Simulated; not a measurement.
# What a change of settings does: NiBi

First run: DFT, PBE, all-electron LAPW, non-relativistic.

Command: `dft run input.yaml --threads 2 --pin off --max-ram 6144MiB --backend cpu --events-out ev --progress --plain --runs-dir out` It took 54 s on 2 threads of Arm Neoverse V2, with other jobs on the host, peak memory 0.85 GiB.

```yaml
crystal:
  lattice:
    - [4.1843549475, 0.0, 0.0]
    - [-2.0921774737, 3.623757683, 0.0]
    - [0.0, 0.0, 5.2481544632]
  atoms:
    - { symbol: Ni, position: [0.0, 0.0, 0.5] }
    - { symbol: Ni, position: [0.0, 0.0, 0.0] }
    - { symbol: Bi, position: [0.3333333333, 0.6666666667, 0.25] }
    - { symbol: Bi, position: [0.6666666667, 0.3333333333, 0.75] }
kpoints:
  mp_grid: { grid: [10, 10, 7] }
  band_path:
    path:
      - [0.0, 0.0, 0.0]
      - [0.5, 0.0, 0.0]
      - [0.3333333333, 0.3333333333, 0.0]
      - [0.0, 0.0, 0.0]
      - [0.0, 0.0, 0.5]
      - [0.5, 0.0, 0.5]
      - [0.3333333333, 0.3333333333, 0.5]
      - [0.0, 0.0, 0.5]
      - [0.5, 0.0, 0.5]
    npoints: 8
scf:
  occupations: { method: fermi_dirac, width: 0.05 }
hamiltonian:
  xc: pbe
  pseudopotentials:
    kind: all_electron
    lapw: { basis_error: 0.0005 }
    relativity: none
output:
  forces: true
  stress: true
  eigenvalues: true
  populations: true
```

The cell comes from a relaxation on PAW files under the same functional, begun from a database entry that needn't be the ground state.

This run: no relativity.

It converges in 9 SCF iterations at a pressure of -1.22 GPa.

The input is then changed:

```diff
 kpoints:
-  mp_grid: { grid: [10, 10, 7] }
+  mp_grid: { grid: [10, 10, 7], shift: [0.5, 0.5, 0.5] }
   band_path:
   occupations: { method: fermi_dirac, width: 0.05 }
+  algorithm: direct_min
 hamiltonian:
```

**Question.** Predict the outcome of the changed run.

**Answer.** It converges in 7 SCF iterations at a pressure of -1.17 GPa, largest force 0.007 eV/Å, free energy -0.1 meV/atom against the first run's. Results part of its log:
```
Warning: crystal.symmetry: narrowed to the stabiliser of the k-point mesh — unitary ops 24 → 8; excluded 16 operations that carry a point of the 10×10×7 mesh (shift [0.5, 0.5, 0.5]) off the mesh (the run samples exactly the mesh kpoints.mp_grid names, as under crystal.symmetry.detect: false, and its converged state has the mesh's symmetry, not the crystal's; ε∞, the Born charges and the force cons
SCF 1 converged in 7 iterations: F = -1175950.084904 eV  dr2 = 1.22e-10
NSCF: frozen V_eff on 65 k-points
SCF converged after 7 iterations
Stability not checked: this state was not tested for a lower state beside it, because a direct minimisation reached the state, and no test of it is asked (direct_minimisation; see scf.lower_state_search)
Free energy (F): -1175950.084904 eV
Harris-Foulkes:  -1175950.084904 eV  (|F-HF|=2.33e-9)
Internal energy: -1175950.067928 eV  (E = F + TS)
E sigma→0 (E₀):  -1175950.076416 eV
[... lines left out ...]
  k-point 2: bands = ["-150.6866", "-150.6866", "-150.6841", "-150.6841", "-150.6840", "-150.6840", "-150.6764", "-150.6764", "-150.6764", "-150.6764", "-150.6638", "-150.6638", "-150.6638", "-150.6638", "-102.9016", "-102.9016", "-81.4420", "-81.4392", "-67.0220", "-67.0213", "-66.9785", "-66.9782", "-66.9781", "-66.9778", "-44.2158", "-44.2141", "-44.2130", "-44.2113", "-44.1431", "-44.1130", "-8.4045", "-8.4038", "-8.3872", "-8.3748", "-8.3723", "-8.3703", "-8.3270", "-8.3263", "-8.3167", "-8.3154", "7.6158", "9.1772", "14.9189", "15.1885", "15.7296", "15.7619", "15.8557", "15.8596", "16.2663", "16.2710", "16.6614", "16.6697", "18.3882", "19.0750", "19.3806", "20.0454", "20.0647", "20.7648", "22.7794", "22.9698", "23.2160", "23.8433", "24.0957", "24.2621", "25.4870", "25.6394"]
  k-point 119: bands = ["-150.6866", "-150.6866", "-150.6841", "-150.6841", "-150.6840", "-150.6840", "-150.6764", "-150.6764", "-150.6764", "-150.6764", "-150.6638", "-150.6638", "-150.6638", "-150.6638", "-102.9016", "-102.9016", "-81.4406", "-81.4406", "-67.0217", "-67.0217", "-66.9784", "-66.9784", "-66.9780", "-66.9780", "-44.2144", "-44.2144", "-44.2128", "-44.2128", "-44.1280", "-44.1280", "-8.4005", "-8.4005", "-8.3801", "-8.3801", "-8.3538", "-8.3538", "-8.3325", "-8.3325", "-8.3160", "-8.3160", "9.9256", "9.9256", "12.5856", "12.5856", "15.4051", "15.4051", "15.8662", "15.8662", "16.5105", "16.5105", "16.5394", "16.5394", "16.7530", "16.7530", "18.4602", "18.4602", "19.9851", "19.9851", "23.4212", "23.4212", "25.8819", "25.8819", "28.3729", "28.3729", "28.8786", "28.8786"]
--- Löwdin populations: 4 sites ---
  site symbol       q [e]
     0     Ni     27.6361
     1     Ni     27.6361
     2     Bi     83.1037
     3     Bi     83.1037
  spilling = 0.002344 (of n_electrons = 222.000000)
```
